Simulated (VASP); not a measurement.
# AlGaN2 (R3m) in VASP: dielectric tensor with PBE

Aim: the dielectric tensor of AlGaN2 with PBE.

Everything below comes from runs of VASP 6.6.1. Logs are shortened: lines on timing, memory, paths and dates and some standing lists are left out, and cuts for length are marked.

**1. Starting point**

Symmetry: R3m, No. 160, trigonal system. The conventional cell has a = 3.135 Å, b = 3.135 Å, c = 15.360 Å, α = 90.00°, β = 90.00°, γ = 120.00°. Around Al (site symmetry 3m) lie 4 N at 1.88 to 1.91 Å. Ga (site symmetry 3m) has 4 N at 1.93 to 1.96 Å as nearest neighbours. N (site symmetry 3m) has 3 Al at 1.91 Å and 1 Ga at 1.96 Å as nearest neighbours. N (site symmetry 3m) is surrounded by 1 Al at 1.88 Å and 3 Ga at 1.93 Å.

The cell was built by a generator and needn't be a form met in nature.

**2. Dielectric tensor, PBE**

Input file INCAR:

```
  PREC = Accurate
  ENCUT = 520
  EDIFF = 1E-8
  ISMEAR = 0
  SIGMA = 0.01
  LREAL = False
  LASPH = True
  NELM = 100
  ALGO = Fast
  ISIF = 2
  LWAVE = False
  LCHARG = False
  GGA = PE
  LEPSILON = True
```

Input file KPOINTS:

```
Automatic mesh
0
Gamma
  8 8 8
```

Input file POSCAR:

```
AlGaN2
1.0
    1.5677238945      0.9051258125      5.1201613487
   -1.5677238945      0.9051258125      5.1201613487
    0.0000000000     -1.8102516250      5.1201613487
Al Ga N
1 1 2
Direct
    1.0002576468      0.0002576468      0.0002576468
    0.4997971944      0.4997971944      0.4997971944
    0.3723428201      0.3723428201      0.3723428201
    0.8776023387      0.8776023387      0.8776023387
```

Potentials or basis: VASP PAW PBE potentials, release 64 (Al, Ga_d, N).

On the command line:

```
cat potpaw_PBE.64/Al/POTCAR potpaw_PBE.64/Ga_d/POTCAR potpaw_PBE.64/N/POTCAR > POTCAR
mpirun -np 1 vasp_std > vasp.out
```

OUTCAR:

```text
PREC = Accurate
   ENCUT = 520
   EDIFF = 1E-8
   ISMEAR = 0
   LREAL = False
   LASPH = True
   NELM = 100
   ISIF = 2
   GGA = PE
   LEPSILON = True

 ion  position               nearest neighbor table
   1  0.000  0.000  0.000-   4 1.88   3 1.91   3 1.91   3 1.91   2 3.13   2 3.13   2 3.13   2 3.14
                             2 3.14   2 3.14
   2  0.500  0.500  0.500-   4 1.93   4 1.93   4 1.93   3 1.96   1 3.13   1 3.13   1 3.13   1 3.14
                             1 3.14   1 3.14
   3  0.372  0.372  0.372-   1 1.91   1 1.91   1 1.91   2 1.96
   4  0.878  0.878  0.878-   1 1.88   2 1.93   2 1.93   2 1.93

  LATTYP: Found a trigonal (rhomboedric) cell.
 ALAT       =     5.4307516222
 COS(alpha) =     0.8333331337

  Lattice vectors:

 A1 = (   1.5677238945,   0.9051258125,   5.1201613487)
 A2 = (  -1.5677238945,   0.9051258125,   5.1201613487)
 A3 = (   0.0000000000,  -1.8102516250,   5.1201613487)

Analysis of symmetry for initial positions (statically):
=====================================================================
 Subroutine PRICEL returns:
 Original cell was already a primitive cell.

 Routine SETGRP: Setting up the symmetry group for a
 trigonal (rhombohedral) supercell.

 Subroutine GETGRP returns: Found  6 space group operations
 (whereof  6 operations were pure point group operations)
 out of a pool of 12 trial point group operations.

The static configuration has the point symmetry C_3v.

Analysis of symmetry for dynamics (positions and initial velocities):
=====================================================================
 Subroutine PRICEL returns:
 Original cell was already a primitive cell.

 Routine SETGRP: Setting up the symmetry group for a
 trigonal (rhombohedral) supercell.

 Subroutine GETGRP returns: Found  6 space group operations
 (whereof  6 operations were pure point group operations)
 out of a pool of 12 trial point group operations.

The dynamic configuration has the point symmetry C_3v.

 Subroutine INISYM returns: Found  6 space group operations
 (whereof  6 operations are pure point group operations),
 and found     1 'primitive' translations

----------------------------------------------------------------------------------------

                                     Primitive cell

  volume of cell :      43.5927

  direct lattice vectors                    reciprocal lattice vectors
     1.567723895  0.905125813  5.120161349     0.318933711  0.184136464  0.065102115
    -1.567723895  0.905125813  5.120161349    -0.318933711  0.184136464  0.065102115
     0.000000000 -1.810251625  5.120161349     0.000000000 -0.368272928  0.065102115

  length of vectors
     5.430751622  5.430751622  5.430751622     0.373982934  0.373982934  0.373982934

  position of ions in fractional coordinates (direct lattice)
     0.000257647  0.000257647  0.000257647
     0.499797194  0.499797194  0.499797194
     0.372342820  0.372342820  0.372342820
     0.877602339  0.877602339  0.877602339

  ion indices of the primitive-cell ions
   primitive index   ion index
                 1           1
                 2           2
                 3           3
                 4           4

----------------------------------------------------------------------------------------

 KPOINTS: Automatic mesh

Automatic generation of k-mesh.
 Grid dimensions read from file:
 generate k-points for:    8    8    8

 Generating k-lattice:

  Cartesian coordinates                     Fractional coordinates (reciprocal lattice)
[... 88 lines left out ...]
   IVDW    =     0    specifies the selected vdW correction
   LEPSILON=     T    determine dielectric tensor
   LRPA    =     F    only Hartree local field effects (RPA)
 non-spin polarized calculation
 RMM-DIIS sequential band-by-band and
 Gauss-broadening in eV      SIGMA  =   0.01
  energy-cutoff  :      520.00
  volume of cell :       43.59
 maximum number of plane-waves:      1194
   NGX = 21   NGY = 21   NGZ = 21

--------------------------------------- Ionic step        1  -------------------------------------------

 number of electron      26.0000004 magnetization

 E-fermi :   5.8868     XC(G=0): -11.3354

 val. band max:        5.7891274656   @ k =   0.0000   0.0000   0.0000
 cond. band min:       8.5108305686   @ k =   0.0000   0.0000   0.0000
 fundamental gap:      2.7217031030
 Fermi energy:         5.8868227502

 k-point     1 :       0.0000    0.0000    0.0000
  band No.  band energies     occupation
      1      -9.8709      2.00000
      2      -8.5916      2.00000
      3      -7.3668      2.00000
      4      -7.3668      2.00000
      5      -7.0898      2.00000
      6      -7.0898      2.00000
[... 457 lines left out ...]
      4      -7.2501      2.00000
      5      -7.1000      2.00000
      6      -7.0830      2.00000
[... 9 lines left out ...]
     16      13.6491      0.00000
     17      14.9078      0.00000

 [... further k-points ...]

  FORCE on cell =-STRESS in cart. coord.  units (eV):
  Direction    XX          YY          ZZ          XY          YZ          ZX
  --------------------------------------------------------------------------------------
  -------------------------------------------------------------------------------------
  Total        1.4513371      1.4513371      1.4442973      0.0000000      0.0000000      0.0000000
  in kB       53.3415271     53.3415271     53.0827913      0.0000000      0.0000000      0.0000000
  external PRESSURE =      53.2552818 kB  Pullay stress =       0.0000000 kB

 VOLUME and BASIS-vectors are now :
 -----------------------------------------------------------------------------
  energy-cutoff  :      520.00
  volume of cell :       43.59
      direct lattice vectors                 reciprocal lattice vectors
     1.567723895  0.905125813  5.120161349     0.318933711  0.184136464  0.065102115
    -1.567723895  0.905125813  5.120161349    -0.318933711  0.184136464  0.065102115
     0.000000000 -1.810251625  5.120161349     0.000000000 -0.368272928  0.065102115

 POSITION                                       TOTAL-FORCE (eV/Angst)
 -----------------------------------------------------------------------------------
      0.00000      0.00000      0.00396         0.000000      0.000000      0.009348
      0.00000      0.00000      7.67713         0.000000      0.000000     -0.007964
      0.00000      0.00000      5.71937         0.000000      0.000000     -0.092836
      0.00000      0.00000     13.48040         0.000000      0.000000      0.091452
 -----------------------------------------------------------------------------------
    total drift:                               -0.000000      0.000000     -0.000181

  FREE ENERGIE OF THE ION-ELECTRON SYSTEM (eV)
  ---------------------------------------------------
  free  energy   TOTEN  =       -26.9551929224 eV

  energy  without entropy=      -26.9551929224  energy(sigma->0) =      -26.95519292

 HEAD OF MICROSCOPIC STATIC DIELECTRIC TENSOR (INDEPENDENT PARTICLE, excluding Hartree and local field effects)
 ------------------------------------------------------
           5.300646     0.000000     0.000000
           0.000000     5.300646    -0.000000
           0.000000     0.000000     5.303873
 ------------------------------------------------------

 Free energy of the ion-electron system (eV)
  ---------------------------------------------------
  ---------------------------------------------------
  free energy    TOTEN  =        -0.54739525 eV

  energy without entropy =       -0.54739525

------------------------ aborting loop because EDIFF is reached ----------------------------------------

--------------------------------------- Ionic step        2  -------------------------------------------

------------------------ aborting loop because EDIFF is reached ----------------------------------------

--------------------------------------- Ionic step        3  -------------------------------------------

 Free energy of the ion-electron system (eV)
  ---------------------------------------------------
  ---------------------------------------------------
  free energy    TOTEN  =        -0.54166932 eV

  energy without entropy =       -0.54166932

------------------------ aborting loop because EDIFF is reached ----------------------------------------

 PIEZOELECTRIC TENSOR FIELD DIRECTION 3  (e Angst)
 -----------------------------------------------------------------------------
    -1.32006 -0.00000  0.00000           ( -0.06958 -0.00000  0.00000)
     0.00000 -1.32006  0.00000           (  0.00000 -0.06958  0.00000)
     0.00000  0.00000  2.55050           (  0.00000  0.00000  0.10499)

 PIEZOELECTRIC TENSOR FIELD DIRECTION 3  (C/m^2)
 -----------------------------------------------------------------------------
    -0.48517 -0.00000  0.00000
     0.00000 -0.48517  0.00000
     0.00000  0.00000  0.93740

 MACROSCOPIC STATIC DIELECTRIC TENSOR (including local field effects in DFT)
 ------------------------------------------------------
           5.165552     0.000000     0.000000
           0.000000     5.165552     0.000000
           0.000000     0.000000     5.118428
 ------------------------------------------------------

 PIEZOELECTRIC TENSOR (including local field effects)  for field in x, y, z        (e  Angst)
          XX          YY          ZZ          XY          YZ          ZX
  --------------------------------------------------------------------------------
  x     0.00000     0.00000     0.00000     1.83208     0.00000    -1.36363
  y     1.83208    -1.83208    -0.00000     0.00000    -1.36364     0.00000
  z    -1.32006    -1.32006     2.55050     0.00000     0.00000     0.00000

 PIEZOELECTRIC TENSOR (including local field effects)  for field in x, y, z        (C/m^2)
          XX          YY          ZZ          XY          YZ          ZX
  --------------------------------------------------------------------------------
  x     0.00000     0.00000     0.00000     0.67335     0.00000    -0.50118
  y     0.67335    -0.67335    -0.00000     0.00000    -0.50118     0.00000
  z    -0.48517    -0.48517     0.93740     0.00000     0.00000     0.00000

 BORN EFFECTIVE CHARGES (including local field effects) (in |e|, cummulative output)
 ---------------------------------------------------------------------------------
 ion    1
    1     2.53293     0.00000     0.00000
    2     0.00000     2.53293     0.00000
    3     0.00000     0.00000     2.70334
 ion    2
    1     2.62618     0.00000     0.00000
    2     0.00000     2.62618     0.00000
    3     0.00000     0.00000     2.46576
 ion    3
    1    -2.48647     0.00000     0.00000
    2     0.00000    -2.48647     0.00000
    3     0.00000     0.00000    -2.60347
 ion    4
    1    -2.67264     0.00000     0.00000
    2     0.00000    -2.67264     0.00000
    3     0.00000     0.00000    -2.56562
```

Run time: 20 min. Hardware: 1 thread of Intel Xeon Platinum 8559C (Emerald Rapids), shared host; peak memory 0.63 GiB.

What came out:

```
Band gap on the k mesh                  : 2.72 eV, direct
Electronic dielectric tensor (diagonal) : 5.17, 5.17, 5.12
Born charges (mean of the diagonal)     : Al +2.59; Ga +2.57; N -2.53, -2.64 e
```

Electronic dielectric tensor:
```
5.17 0.00 0.00
0.00 5.17 0.00
0.00 0.00 5.12
```

Born effective charge tensors (e):
atom 1, Al
```
2.53 0.00 0.00
0.00 2.53 0.00
0.00 0.00 2.70
```
atom 2, Ga
```
2.63 0.00 0.00
0.00 2.63 0.00
0.00 0.00 2.47
```
atom 3, N
```
-2.49  0.00  0.00
 0.00 -2.49  0.00
 0.00  0.00 -2.60
```
atom 4, N
```
-2.67  0.00  0.00
 0.00 -2.67  0.00
 0.00  0.00 -2.57
```

A k mesh can miss the band edges. Expect the measured gap to be larger: semilocal functionals such as PBE lack the derivative discontinuity.
